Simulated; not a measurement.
A WSe2 bilayer, stacking AB at its r2SCAN+rVV10 geometry, run at 3 levels of theory. Note: simulated data, non-magnetic, for a generated structure that need not be the stable one.

The LDA input:
```yaml
crystal:
  lattice:
    - [3.3003401616, 0.0, 0.0]
    - [-1.6501700808, 2.8581784211, 0.0]
    - [0.0, 0.0, 44.8155508752]
  atoms:
    - { symbol: W, position: [0.3333333333, 0.6666666667, 0.2388126494] }
    - { symbol: Se, position: [0.6666666667, 0.3333333333, 0.2759532588] }
    - { symbol: Se, position: [0.6666666667, 0.3333333333, 0.2016737729] }
    - { symbol: W, position: [0.6666666667, 0.3333333333, 0.3859802806] }
    - { symbol: Se, position: [0.0, 0.0, 0.4231086185] }
    - { symbol: Se, position: [0.0, 0.0, 0.3488208] }
  periodic: [true, true, false]
kpoints:
  mp_grid: { grid: [12, 12, 1] }
  band_path:
    path:
      - [0.0, 0.0, 0.0]
      - [0.5, 0.0, 0.0]
      - [0.3333333333, 0.3333333333, 0.0]
      - [0.179687, 0.179688, 0.0]
    npoints: 1
hamiltonian:
  xc: lda
scf:
  occupations: { method: fixed }
  n_extra_bands: 5
output:
  forces: true
  stress: true
  eigenvalues: true
```

Main results, then, where recorded, the levels near the gap in eV from the Fermi energy (columns number the bands from 0), one row a point of the path (Γ, M, K, K–Γ (0.46)):
```
Crystal: 6 atoms, lattice volume = 422.743 Å³
Symmetry: 6 space group operations
Space group: P3m1 (ITA 156)
```
```
Basis set: ecut = 420 eV, 8429 PW (Γ)
k-points: 19 of 144 (time reversal used)
SCF converged after 10 iterations
Free energy (F): -41796.180767 eV
Fermi energy:    -5.257694 eV
--- Forces (eV/Å), atoms counted from 1 ---
  atom   1  W       0.00000      0.00000    -0.00901
  atom   2  Se      0.00000      0.00000    -0.27108
  atom   3  Se      0.00000      0.00000      0.34431
  atom   4  W       0.00000      0.00000      0.01003
  atom   5  Se      0.00000      0.00000    -0.34567
  atom   6  Se      0.00000      0.00000      0.26978
--- 2D stress c σ (N/m, compression-positive) ---
       -6.040407       0.000000       0.000000
        0.000000      -6.040407       0.000000
        0.000000       0.000000       0.000000
  P = ½ c Tr σ = -6.0404 N/m
```
```tsv
band_42	band_43	band_44	band_45	band_46	band_47	band_48
-1.347	-1.347	-0.611	0.000	2.797	2.797	2.863
-1.133	-1.090	-1.043	-0.983	2.234	2.281	2.555
-2.473	-2.390	-0.161	-0.107	1.414	1.459	2.631
-1.546	-1.370	-0.933	-0.883	1.375	1.752	2.297
```

LDA gives an indirect gap of 1.37 eV, from Γ to K–Γ (0.46 of the way from K); the least direct gap is 1.52 eV at K. The lowest empty level at K lies only 40 meV higher, so the place of the conduction bottom isn't settled.

Problem. In the first input these blocks are replaced (the band path and keys that only write files left aside):
```yaml
hamiltonian:
  xc: r2scan
```
What comes out?

Solution.
```
Basis set: ecut = 500 eV, 10579 PW (Γ)
k-points: 19 of 144 (time reversal used)
SCF converged after 10 iterations
Free energy (F): -42710.715912 eV
Fermi energy:    -5.187122 eV
--- Forces (eV/Å), atoms counted from 1 ---
  atom   1  W       0.00000      0.00000    -0.01553
  atom   2  Se      0.00000      0.00000    -0.03514
  atom   3  Se      0.00000      0.00000    -0.03284
  atom   4  W       0.00000      0.00000      0.01498
  atom   5  Se      0.00000      0.00000      0.03291
  atom   6  Se      0.00000      0.00000      0.03561
--- 2D stress c σ (N/m, compression-positive) ---
        1.693940       0.000000       0.000000
        0.000000       1.693940       0.000000
        0.000000       0.000000       0.000000
  P = ½ c Tr σ = 1.6939 N/m
```
```tsv
band_42	band_43	band_44	band_45	band_46	band_47	band_48
-1.454	-1.454	-0.603	0.000	2.952	2.952	3.018
-1.249	-1.217	-1.143	-1.128	2.402	2.450	2.743
-2.661	-2.580	-0.157	-0.103	1.546	1.590	2.877
-1.711	-1.531	-0.982	-0.933	1.564	1.925	2.494
```
The r2SCAN gap is indirect, 1.55 eV (Γ to K), below the direct gap of 1.65 eV at K. The lowest empty level at K–Γ (0.46 of the way from K) lies only 18 meV higher, so the place of the conduction bottom isn't settled. With the atoms held, the mean in-plane stress is +1.69 N/m (compression positive).

r2SCANh. Against the first input these blocks differ (the band path and keys that only write files left aside):
```yaml
kpoints:
  mp_grid: { grid: [6, 6, 1] }
hamiltonian:
  xc: r2scanh
```

```
Basis set: ecut = 500 eV, 10579 PW (Γ)
k-points: 7 of 36 (time reversal used)
Exchange kernel: α = 0.1000, full range, Wigner–Seitz truncation, v(0) = 19412.3506 eV·Å³, q-mesh 6×6×1
hybrid outer 1: dexx = +1.518e-3 eV, tail = 3.68e-6 eV
hybrid outer 2: dexx = +4.863e-8 eV, tail = 8.03e-10 eV, Δε = 4.53e-4 eV, ΔF = 1.26e-3 eV/Å
hybrid SCF converged: 2 outer / 17 inner (+7 warm-up)
Free energy (F): -42706.241341 eV
Fermi energy:    -5.459527 eV
--- Forces (eV/Å), atoms counted from 1 ---
  atom   1  W       0.00000      0.00000    -0.01549
  atom   2  Se      0.00000      0.00000    -0.18639
  atom   3  Se      0.00000      0.00000      0.11815
  atom   4  W       0.00000      0.00000      0.01424
  atom   5  Se      0.00000      0.00000    -0.11802
  atom   6  Se      0.00000      0.00000      0.18750
--- 2D stress c σ (N/m, compression-positive) ---
       -0.113108       0.000000       0.000000
        0.000000      -0.113108       0.000000
        0.000000       0.000000       0.000000
  P = ½ c Tr σ = -0.1131 N/m
```
```tsv
band_42	band_43	band_44	band_45	band_46	band_47	band_48
-1.502	-1.502	-0.636	0.000	3.478	3.478	3.548
-1.310	-1.294	-1.203	-1.200	2.925	2.974	3.277
-2.794	-2.711	-0.141	-0.086	1.988	2.032	3.402
-1.805	-1.617	-1.035	-0.986	2.024	2.405	3.019
```

r2SCANh gives an indirect gap of 1.99 eV, from Γ to K; the least direct gap is 2.07 eV at K. The lowest empty level at K–Γ (0.46 of the way from K) lies only 36 meV higher, so the place of the conduction bottom isn't settled. The mean stress, -0.1 N/m, is small, and the program warns that its thresholds are loose for a hybrid's stress.

The hybrids run on coarser meshes, which limits their stresses and small splittings of levels.

Totals of different functionals can't be compared.

Spin-orbit coupling is left out, which matters wherever the heavy atoms make up the band edges.

Time and hardware: 6 timed runs behind this (inputs of 6 atoms) took 18 s to 1.9 min of wall time each (median 54 s), on 2 threads of AMD EPYC 7R13 (Zen 3), plus one NVIDIA H100 GPU for 3 of the runs. Among them: LDA single point, 18 s on 2 threads; r2SCAN single point, 44 s on 2 threads; r2SCAN+rVV10 relaxation, 91 s on one NVIDIA H100 GPU, with 2 threads; r2SCANh single point, 1.9 min on one NVIDIA H100 GPU, with 2 threads. Each time covers all that its run computed. The hosts were shared with other jobs. The program was a development build.
